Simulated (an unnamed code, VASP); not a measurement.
## Two plane-wave programs on LiF

File INCAR:

```
PREC     = Accurate       # precision mode
ENCUT    = 600            # plane-wave cutoff, eV
EDIFF    = 1E-6           # SCF threshold, eV
ISMEAR   = 0              # smearing method
SIGMA    = 0.1            # smearing width, eV
LREAL    = F              # projectors in reciprocal space
LASPH    = T              # aspherical terms in the spheres
NELM     = 60             # most SCF steps
ALGO     = Normal         # electronic algorithm
ISIF     = 3              # what is computed and relaxed
LWAVE    = F              # write WAVECAR
LCHARG   = F              # write CHGCAR
GGA      = PE             # functional
IBRION   = 2              # ionic algorithm
NSW      = 90             # ionic steps
EDIFFG   = -0.04          # ionic threshold
```

The input KPOINTS:

```
regular mesh
0
Gamma
  8 8 8
```

File POSCAR:

```
LiF
1.0
    0.0000000000      2.0322729500      2.0322729500
    2.0322729500      0.0000000000      2.0322729500
    2.0322729500      2.0322729500      0.0000000000
Li F
1 1
Direct
    0.2500000000      0.2500000000      0.2500000000
    0.5000000000      0.5000000000      0.5000000000
```

Input for the unnamed code:

```yaml
crystal:
  lattice:
    - [0.0, 2.03227295, 2.03227295]
    - [2.03227295, 0.0, 2.03227295]
    - [2.03227295, 2.03227295, 0.0]
  atoms:
    - { symbol: Li, position: [0.25, 0.25, 0.25] }
    - { symbol: F, position: [0.5, 0.5, 0.5] }
basis:
  ecutwfc: 420
kpoints:
  mp_grid: { grid: [8, 8, 8] }
hamiltonian:
  xc: pbe
scf:
  occupations: { method: gaussian, width: 0.1 }
  lower_state_search: "off"
output:
  forces: true
  stress: true
  eigenvalues: true
relax:
  adjacent_minimum: "off"
  f_tol: 0.04
  max_steps: 70
  cell: { stress_tol: 0.4 }
```

Alike in both runs: task relaxation of cell and atoms; functional PBE; k mesh 8 × 8 × 8; occupations gaussian, width 0.1 eV; no spin polarisation.

|  | VASP | unnamed code |
| --- | --- | --- |
| version | VASP 6.6.1 | unnamed code |
| potentials or method | VASP PAW PBE potentials, release 64 (Li_sv, F) | scalar-relativistic, plane waves, PAW |
| plane-wave cutoff (eV) | 600 | 420 |
| valence electrons in the cell | 10 | 10 |

|  | VASP | unnamed code | unnamed code less VASP |
| --- | --- | --- | --- |
| gap on the k mesh at the Fermi level, each at its own relaxed structure (eV) | 7.65 | 7.67 | +0.019 |
| relaxed volume (Å³/atom) | 10.38 | 10.36 | -0.016 |
| relaxed cell length with the largest relative difference (Å) | 3.085 | 3.083 | -0.0015 |
| energy change over the relaxation (meV/atom) | -88 | -89 | -1.4 |

Caveats: the cutoff is under 1.25 times the usual one of these potentials, so pressure, stress and relaxed cells hold a basis-set (Pulay) error (VASP); the volume moved by over 15 % (VASP). A k mesh can miss the band edges. Expect the measured gap to be larger: semilocal functionals such as PBE lack the derivative discontinuity.

Run times:

|  | unnamed code | VASP |
| --- | --- | --- |
| wall time | 5.5 s | not given |
| run on | 1 thread | 1 core |
| processor | Arm Neoverse V2 | AMD EPYC 9R45 (Zen 5) |
| launch command | `dft run input.yaml --threads 1 --pin off --max-ram 2560MiB --backend cpu --events-out ev --progress --plain --runs-dir out` | `mpirun -np 1 vasp_std > vasp.out` |

Each run was timed once on a host shared with other jobs, which can slow it. The unnamed code's time covers its whole relaxation, of 8 steps. The unnamed code was a development build. These times show the scale of the cost.
